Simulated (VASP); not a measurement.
# ZnSnN2 (Pmc2_1) in VASP: further runs

One crystal, ZnSnN2, is run at these levels: PBE; tasks: relaxation of cell and atoms.

Everything below comes from runs of VASP 6.6.1. Logs are shortened: lines on timing, memory, paths and dates and some standing lists are left out, and cuts for length are marked.

**1. The crystal as given**

The structure is orthorhombic, space group Pmc2_1 (No. 26). The conventional cell has a = 3.415 Å, b = 5.884 Å, c = 5.544 Å, α = 90.00°, β = 90.00°, γ = 90.00°. Zn (site symmetry m) is surrounded by 4 N at 2.06 to 2.08 Å. Sn (site symmetry m) has 4 N at 2.09 to 2.10 Å as nearest neighbours. Around N (site symmetry m) lie 2 Zn at 2.06 to 2.08 Å and 2 Sn at 2.09 Å. N (site symmetry m) has 2 Zn at 2.08 Å and 2 Sn at 2.09 to 2.10 Å as nearest neighbours.

The cell was built by a generator and needn't be a form met in nature.

**2. Relaxation of cell and atoms, PBE**

Input file INCAR:

```
SYSTEM = ZnSnN2
ALGO = Normal ; EDIFF = 1E-6
EDIFFG = -0.01 ; ENCUT = 520
GGA = PE ; IBRION = 2
ISIF = 3 ; ISMEAR = 0
KPAR = 8 ; LASPH = .TRUE.
LCHARG = .FALSE. ; LREAL = .FALSE.
LWAVE = .FALSE. ; NELM = 120
NSW = 90 ; PREC = Accurate
SIGMA = 0.1
```

Input file KPOINTS:

```
k-points
0
G
  8 6 6
  0 0 0
```

Input file POSCAR:

```
ZnSnN2
1.0
    3.4150000000      0.0000000000      0.0000000000
    0.0000000000      5.8840000000      0.0000000000
    0.0000000000      0.0000000000      5.5440000000
Zn Sn N
2 2 4
Direct
    0.0000000000      0.1655336500      0.4990981200
    0.0000000000      0.8344663500      0.9990981200
    0.5000000000      0.3308973500      0.0000000000
    0.5000000000      0.6691026500      0.5000000000
    0.0000000000      0.1631543200      0.8733766200
    0.5000000000      0.3312372500      0.3777056300
    0.5000000000      0.6687627500      0.8777056300
    0.0000000000      0.8368456800      0.3733766200
```

Potentials or basis: VASP PAW PBE potentials, release 64 (Zn, Sn_d, N).

Run with:

```bash
cat potpaw_PBE.64/Zn/POTCAR potpaw_PBE.64/Sn_d/POTCAR potpaw_PBE.64/N/POTCAR > POTCAR
mpirun -np 8 vasp_std > vasp.out
```

OUTCAR:

```text
SYSTEM = ZnSnN2
   EDIFF = 1E-6
   EDIFFG = -0.01
   ENCUT = 520
   GGA = PE
   IBRION = 2
   ISIF = 3
   ISMEAR = 0
   LASPH = .TRUE.
   LREAL = .FALSE.
   NELM = 120
   NSW = 90
   PREC = Accurate

 ion  position               nearest neighbor table
   1  0.000  0.166  0.499-   8 2.06   5 2.08   6 2.08   6 2.08   4 3.38   4 3.38   3 3.39   3 3.39
                             3 3.40   3 3.40
   2  0.000  0.834  0.999-   5 2.06   8 2.08   7 2.08   7 2.08   3 3.38   3 3.38   4 3.39   4 3.39
                             4 3.40   4 3.40
   3  0.500  0.331  0.000-   5 2.09   5 2.09   6 2.09   7 2.10   2 3.38   2 3.38   1 3.39   1 3.39
                             1 3.40   1 3.40   4 3.41   4 3.41
   4  0.500  0.669  0.500-   8 2.09   8 2.09   7 2.09   6 2.10   1 3.38   1 3.38   2 3.39   2 3.39
                             2 3.40   2 3.40   3 3.41   3 3.41
   5  0.000  0.163  0.873-   2 2.06   1 2.08   3 2.09   3 2.09
   6  0.500  0.331  0.378-   1 2.08   1 2.08   3 2.09   4 2.10
   7  0.500  0.669  0.878-   2 2.08   2 2.08   4 2.09   3 2.10
   8  0.000  0.837  0.373-   1 2.06   2 2.08   4 2.09   4 2.09

  LATTYP: Found a simple orthorhombic cell.
 ALAT       =     3.4150000000
 B/A-ratio  =     1.6234260615
 C/A-ratio  =     1.7229868228

  Lattice vectors:

 A1 = (  -3.4150000000,   0.0000000000,   0.0000000000)
 A2 = (   0.0000000000,   0.0000000000,   5.5440000000)
 A3 = (   0.0000000000,   5.8840000000,   0.0000000000)

Analysis of symmetry for initial positions (statically):
=====================================================================
 Subroutine PRICEL returns:
 Original cell was already a primitive cell.

 Routine SETGRP: Setting up the symmetry group for a
 simple orthorhombic supercell.

 Subroutine GETGRP returns: Found  4 space group operations
 (whereof  2 operations were pure point group operations)
 out of a pool of  8 trial point group operations.

The static configuration has the point symmetry C_1h.
 The point group associated with its full space group is C_2v.

Analysis of symmetry for dynamics (positions and initial velocities):
=====================================================================
 Subroutine PRICEL returns:
 Original cell was already a primitive cell.

 Routine SETGRP: Setting up the symmetry group for a
 simple orthorhombic supercell.

 Subroutine GETGRP returns: Found  4 space group operations
 (whereof  2 operations were pure point group operations)
 out of a pool of  8 trial point group operations.

The dynamic configuration has the point symmetry C_1h.
 The point group associated with its full space group is C_2v.

 Subroutine INISYM returns: Found  4 space group operations
 (whereof  2 operations are pure point group operations),
 and found     1 'primitive' translations

----------------------------------------------------------------------------------------

                                     Primitive cell

  volume of cell :     111.4004

  direct lattice vectors                    reciprocal lattice vectors
     3.415000000  0.000000000  0.000000000     0.292825769  0.000000000  0.000000000
     0.000000000  5.884000000  0.000000000     0.000000000  0.169952413  0.000000000
     0.000000000  0.000000000  5.544000000     0.000000000  0.000000000  0.180375180

  length of vectors
     3.415000000  5.884000000  5.544000000     0.292825769  0.169952413  0.180375180

  position of ions in fractional coordinates (direct lattice)
     0.000000000  0.165533650  0.499098120
     0.000000000  0.834466350  0.999098120
     0.500000000  0.330897350  0.000000000
     0.500000000  0.669102650  0.500000000
     0.000000000  0.163154320  0.873376620
     0.500000000  0.331237250  0.377705630
     0.500000000  0.668762750  0.877705630
     0.000000000  0.836845680  0.373376620

  ion indices of the primitive-cell ions
   primitive index   ion index
                 1           1
                 2           2
                 3           3
                 4           4
                 5           5
                 6           6
                 7           7
                 8           8

----------------------------------------------------------------------------------------

 KPOINTS: k-points

Automatic generation of k-mesh.
 Grid dimensions read from file:
 generate k-points for:    8    6    6

 Generating k-lattice:

  Cartesian coordinates                     Fractional coordinates (reciprocal lattice)
     0.036603221  0.000000000  0.000000000     0.125000000  0.000000000  0.000000000
     0.000000000  0.028325402  0.000000000     0.000000000  0.166666667  0.000000000
     0.000000000  0.000000000  0.030062530     0.000000000  0.000000000  0.166666667

  Length of vectors
     0.036603221  0.028325402  0.030062530

  Shift w.r.t. Gamma in fractional coordinates (k-lattice)
     0.000000000  0.000000000  0.000000000

 Subroutine IBZKPT returns following result:
 ===========================================

 Found     80 irreducible k-points:

 Following reciprocal coordinates:
            Coordinates               Weight
  0.000000  0.000000  0.000000      1.000000
  0.125000  0.000000  0.000000      2.000000
  0.250000  0.000000  0.000000      2.000000
  0.375000  0.000000  0.000000      2.000000
  0.500000  0.000000  0.000000      1.000000
  0.000000  0.166667  0.000000      2.000000
[... 16 lines left out ...]
  0.250000  0.000000  0.166667      4.000000
  0.375000  0.000000  0.166667      4.000000
 [... further k-points ...]
   k-points           NKPTS =     80   k-points in BZ     NKDIM =     80   number of bands    NBANDS=     43
   number of dos      NEDOS =    301   number of ions     NIONS =      8
   total plane-waves  NPLWV =  56448
   dimension x,y,z NGX =    28 NGY =   48 NGZ =   42
   dimension x,y,z NGXF=    56 NGYF=   96 NGZF=   84
   ions per type =               2   2   4
   NGX,Y,Z   is equivalent  to a cutoff of  13.63, 13.56, 12.59 a.u.
   NGXF,Y,Z  is equivalent  to a cutoff of  27.26, 27.12, 25.19 a.u.
 SYSTEM =  ZnSnN2
   PREC   = accura    normal or accurate (medium, high low for compatibility)
   ISTART =      0    job   : 0-new  1-cont  2-samecut
   ICHARG =      2    charge: 1-file 2-atom 10-const
   ISPIN  =      1    spin polarized calculation?
   LNONCOLLINEAR =      F non collinear calculations
   LSORBIT =      F    spin-orbit coupling
   LASPH  =      T    aspherical Exc in radial PAW
   ENCUT  =  520.0 eV  38.22 Ry    6.18 a.u.   6.35 10.94 10.31*2*pi/ulx,y,z
   NELM   =    120;   NELMIN=  2; NELMDL= -5     # of ELM steps
   EDIFF  = 0.1E-05   stopping-criterion for ELM
   LREAL  =      F    real-space projection
   EDIFFG = -.1E-01   stopping-criterion for IOM
   NSW    =     90    number of steps for IOM
   IBRION =      2    ionic relax: 0-MD 1-quasi-New 2-CG
   NFREE  =      1    steps in history (QN), initial steepest desc. (CG)
   ISIF   =      3    stress and relaxation
   ISYM   =      2    0-nonsym 1-usesym 2-fastsym
   POTIM  = 0.5000    time-step for ionic-motion
   TEBEG  =    0.0;   TEEND  =   0.0 temperature during run
   PSTRESS=    0.0 pullay stress
   NELECT =      72.0000    total number of electrons
   NUPDOWN=      -1.0000    fix difference up-down
   EMIN   =  10.00;   EMAX   =-10.00  energy-range for DOS
   EFERMI =   0.00;   METHOD = LEGACY
   ISMEAR =     0;   SIGMA  =   0.10  broadening in eV -4-tet -1-fermi 0-gaus
   EFERMI_NEDOS =   21; number of points for ismear=-14 and -15
   IALGO  =     38    algorithm
   IMIX   =      4    mixing-type and parameters
     AMIX     =   0.40;   BMIX     =  1.00
     AMIX_MAG =   1.60;   BMIX_MAG =  1.00
  volume/ion in A,a.u.               =      13.93        93.97
  Fermi-wavevector in a.u.,A,eV,Ry     =   1.415436  2.674786 27.258702  2.003458
  Thomas-Fermi vector in A             =   2.536874
   LORBIT       =      0    0 simple, 1 ext, 2 COOP (PROOUT), +10 PAW based schemes
   GGA     = PE    functional components
   LHFCALC =     F    Hartree Fock is set to
   AEXX    =    0.0000 exact exchange contribution
   IVDW    =     0    specifies the selected vdW correction
   LEPSILON=     F    determine dielectric tensor
   LRPA    =     F    only Hartree local field effects (RPA)
 conjugate gradient relaxation of ions
 non-spin polarized calculation
 Gauss-broadening in eV      SIGMA  =   0.10
  energy-cutoff  :      520.00
  volume of cell :      111.40
 maximum number of plane-waves:      3021
 NGX is ok and might be reduce to    28
   NGX = 13   NGY = 21   NGZ = 21

--------------------------------------- Ionic step        1  -------------------------------------------

 number of electron      72.0000008 magnetization

 Free energy of the ion-electron system (eV)
  ---------------------------------------------------
  ext. energy  EPLUGINS =         0.00000000
  ---------------------------------------------------
  free energy    TOTEN  =       -42.86077623 eV

  energy without entropy =      -42.86002586  energy(sigma->0) =      -42.86040104

------------------------ aborting loop because EDIFF is reached ----------------------------------------

  FORCE on cell =-STRESS in cart. coord.  units (eV):
  Direction    XX          YY          ZZ          XY          YZ          ZX
  --------------------------------------------------------------------------------------
  -------------------------------------------------------------------------------------
  Total       -0.3280241      0.0095631      0.0612280      0.0000000      0.0000000      0.0000000
  in kB       -4.7176940      0.1375379      0.8805906      0.0000000      0.0000000      0.0000000
  external PRESSURE =      -1.2331885 kB  Pullay stress =       0.0000000 kB
[... 107 lines left out ...]
  FREE ENERGIE OF THE ION-ELECTRON SYSTEM (eV)
  ---------------------------------------------------
  free  energy   TOTEN  =       -42.8615043682 eV

  energy  without entropy=      -42.8607559742  energy(sigma->0) =      -42.86113017

[... ionic steps 4 to 12 ...]

--------------------------------------- Ionic step       13  -------------------------------------------

 number of electron      72.0000001 magnetization

------------------------ aborting loop because EDIFF is reached ----------------------------------------

  FORCE on cell =-STRESS in cart. coord.  units (eV):
  Direction    XX          YY          ZZ          XY          YZ          ZX
  --------------------------------------------------------------------------------------
  -------------------------------------------------------------------------------------
  Total       -0.0439912     -0.0153545     -0.0434030      0.0000000      0.0000000      0.0000000
  in kB       -0.6329908     -0.2209367     -0.6245264      0.0000000      0.0000000      0.0000000
  external PRESSURE =      -0.4928180 kB  Pullay stress =       0.0000000 kB
[... 69 lines left out ...]
  energy  without entropy=      -42.8622893951  energy(sigma->0) =      -42.86266346

--------------------------------------- Ionic step       15  -------------------------------------------

 number of electron      72.0000002 magnetization

 Free energy of the ion-electron system (eV)
  ---------------------------------------------------
  ext. energy  EPLUGINS =         0.00000000
  ---------------------------------------------------
  free energy    TOTEN  =       -42.86307396 eV

  energy without entropy =      -42.86233069  energy(sigma->0) =      -42.86270232

 E-fermi :   5.1518     XC(G=0): -10.9083

 val. band max:        5.1339662325   @ k =   0.0000   0.0000   0.0000
 cond. band min:       5.9587673378   @ k =   0.0000   0.1667   0.0000
 fundamental gap:      0.8248011053
 Fermi energy:         5.1517645784

 k-point     1 :       0.0000    0.0000    0.0000
  band No.  band energies     occupation
      1     -15.9751      2.00000
      2     -15.9381      2.00000
      3     -15.8858      2.00000
      4     -15.7465      2.00000
      5     -15.7456      2.00000
      6     -15.7424      2.00000
[... 1093 lines left out ...]
     42      11.9050      0.00000
     43      11.9941      0.00000

 [... further k-points ...]

------------------------ aborting loop because EDIFF is reached ----------------------------------------

  FORCE on cell =-STRESS in cart. coord.  units (eV):
  Direction    XX          YY          ZZ          XY          YZ          ZX
  --------------------------------------------------------------------------------------
  -------------------------------------------------------------------------------------
  Total        0.0356711      0.0271323      0.0242982      0.0000000      0.0000000      0.0000000
  in kB        0.5136067      0.3906609      0.3498543      0.0000000      0.0000000      0.0000000
  external PRESSURE =       0.4180406 kB  Pullay stress =       0.0000000 kB
[... 23 lines left out ...]
  FREE ENERGIE OF THE ION-ELECTRON SYSTEM (eV)
  ---------------------------------------------------
  free  energy   TOTEN  =       -42.8630739580 eV

  energy  without entropy=      -42.8623306904  energy(sigma->0) =      -42.86270232

 reached required accuracy - stopping structural energy minimisation
```

Run time: 3.7 min. Hardware: 8 MPI ranks of AMD EPYC 9R45 (Zen 5), shared host; peak memory 0.46 GiB.

Results:

```yaml
Free_energy: -42.8631 eV
Relaxed_volume: 13.91 Å³/atom
Relaxed_cell: a = 3.409 Å, b = 5.891 Å, c = 5.541 Å, α = 90.00°, β = 90.00°, γ = 90.00°
Space_group_after_relaxing_to_0.05_Å: Pmc2_1 (No. 26)
Energy_gained_by_relaxing: 0.3 meV/atom
Ionic_steps: 15
Pressure_after_relaxing: 0.0 GPa
Largest_force_after_relaxing: 0.006 eV/Å
Band_gap_on_the_k_mesh: none (metal or under the smearing width)
```

Forces on the atoms (eV/Å):
```
Zn   0.000 -0.004 -0.001
Zn   0.000  0.004 -0.001
Sn   0.000 -0.001  0.001
Sn   0.000  0.001  0.001
N    0.000 -0.006 -0.001
N    0.000  0.000  0.001
N    0.000  0.000  0.001
N    0.000  0.006 -0.001
```

Step by step:
```
step  energy change (eV)  largest force (eV/Å)  pressure (GPa)  volume (Å³)
   1              0.0000                0.0783           -0.12       111.40
   2             -0.0007                0.0540            0.14       111.23
   3             -0.0007                0.0380            0.07       111.27
   4             -0.0012                0.0328            0.01       111.31
   5             -0.0016                0.0414           -0.12       111.40
   6             -0.0019                0.0270            0.06       111.28
   7             -0.0019                0.0267            0.09       111.24
   8             -0.0019                0.0365            0.18       111.17
   9             -0.0019                0.0296            0.09       111.23
  10             -0.0021                0.0219            0.02       111.28
  11             -0.0022                0.0252            0.00       111.31
  12             -0.0022                0.0266            0.01       111.32
  13             -0.0022                0.0169           -0.05       111.35
  14             -0.0023                0.0109           -0.07       111.37
  15             -0.0023                0.0057            0.04       111.27
```

Final structure:
```xyz
8
Lattice="3.4088 0.0000 0.0000 0.0000 5.8912 0.0000 0.0000 0.0000 5.5411" Properties=species:S:1:pos:R:3 pbc="T T T"
Zn    0.0000    0.9895    2.7629
Zn    0.0000    4.9017    5.5335
Sn    1.7044    1.9359    5.5407
Sn    1.7044    3.9552    2.7701
N     0.0000    0.9493    4.8386
N     1.7044    1.9662    2.0969
N     1.7044    3.9249    4.8674
N     0.0000    4.9419    2.0680
```

**3. Relaxation of cell and atoms, PBE**

Input file INCAR:

```
SYSTEM = ZnSnN2
ALGO = Normal ; EDIFF = 1E-7
EDIFFG = -0.005 ; ENCUT = 520
GGA = PE ; IBRION = 2
ISIF = 3 ; ISMEAR = 0
KPAR = 8 ; LASPH = .TRUE.
LCHARG = .FALSE. ; LREAL = .FALSE.
LWAVE = .FALSE. ; NELM = 120
NSW = 60 ; POTIM = 0.3
PREC = Accurate ; SIGMA = 0.1
```

KPOINTS is that of step 2.

Input file POSCAR:

```
ZnSnN2                                  
1.0
    3.4087692129      0.0000000000      0.0000000000
    0.0000000000      5.8911761412      0.0000000000
    0.0000000000      0.0000000000      5.5411177072
  Zn              Sn              N             
     2     2     4
Direct
     0.0000000000000000    0.1679572843580650    0.4986227096693412
     0.0000000000000000    0.8320427156419349    0.9986227096693410
     0.5000000000000000    0.3286169673368661    0.9999162310294102
     0.5000000000000000    0.6713830326631339    0.4999162310294102
     0.0000000000000000    0.1611319932008292    0.8732177408423867
     0.5000000000000000    0.3337600243934295    0.3784236884588647
     0.5000000000000000    0.6662399756065703    0.8784236884588648
     0.0000000000000000    0.8388680067991707    0.3732177408423865
```

Potentials or basis: VASP PAW PBE potentials, release 64 (Zn, Sn_d, N).

Run with:

```bash
cat potpaw_PBE.64/Zn/POTCAR potpaw_PBE.64/Sn_d/POTCAR potpaw_PBE.64/N/POTCAR > POTCAR
mpirun -np 8 vasp_std > vasp.out
```

Wall time 54 s (8 MPI ranks of AMD EPYC 9R45 (Zen 5), shared host); peak memory 0.46 GiB.

Results (log left out):

```
Free energy                            : -42.8630 eV
Relaxed volume                         : 13.91 Å³/atom
Relaxed cell                           : a = 3.409 Å, b = 5.892 Å, c = 5.541 Å, α = 90.00°, β = 90.00°, γ = 90.00°
Space group after relaxing (to 0.05 Å) : Pmc2_1 (No. 26)
Energy gained by relaxing              : 0.0 meV/atom
Ionic steps                            : 2
Pressure after relaxing                : 0.0 GPa
Band gap on the k mesh                 : none (metal or under the smearing width)
```

Forces in eV/Å, atoms in the order of the input:
```
Zn   0.000 -0.002 -0.001
Zn   0.000  0.002 -0.001
Sn   0.000 -0.001  0.000
Sn   0.000  0.001  0.000
N    0.000 -0.002  0.000
N    0.000  0.001  0.001
N    0.000 -0.001  0.001
N    0.000  0.002  0.000
```

Final structure:
```
CELL_PARAMETERS angstrom
3.40908 0.00000 0.00000
0.00000 5.89158 0.00000
0.00000 0.00000 5.54142
ATOMIC_POSITIONS crystal
Zn 0.00000 0.16794 0.49862
Zn 0.00000 0.83206 0.99862
Sn 0.50000 0.32861 0.99992
Sn 0.50000 0.67139 0.49992
N 0.00000 0.16110 0.87321
N 0.50000 0.33376 0.37843
N 0.50000 0.66624 0.87843
N 0.00000 0.83890 0.37321
```

Levels at points of the mesh, in eV from the Fermi level:
| k point | band 33 | band 34 | band 35 | band 36 | band 37 | band 38 | band 39 | band 40 |
| --- | --- | --- | --- | --- | --- | --- | --- | --- |
| (0.00, 0.00, 0.00) | -0.47 | -0.18 | -0.10 | -0.06 | -0.02 | 2.37 | 4.17 | 4.49 |
| (0.50, 0.00, 0.00) | -2.25 | -2.14 | -1.61 | -1.32 | 3.78 | 4.72 | 4.88 | 5.32 |
| (0.00, 0.50, 0.00) | -0.88 | -0.65 | -0.53 | -0.31 | 2.14 | 2.44 | 4.50 | 5.01 |
| (0.50, 0.50, 0.00) | -2.23 | -1.59 | -1.34 | -0.71 | 3.11 | 3.92 | 4.34 | 4.49 |
| (0.00, 0.00, 0.50) | -0.52 | -0.52 | -0.42 | -0.42 | 2.17 | 2.17 | 3.40 | 3.40 |
| (0.50, 0.00, 0.50) | -2.13 | -2.13 | -1.12 | -1.12 | 3.98 | 3.98 | 4.68 | 4.68 |
| (0.00, 0.50, 0.50) | -1.65 | -1.65 | -0.74 | -0.74 | 2.97 | 2.97 | 3.89 | 3.89 |
| (0.50, 0.50, 0.50) | -1.63 | -1.63 | -1.22 | -1.22 | 3.00 | 3.00 | 3.56 | 3.56 |
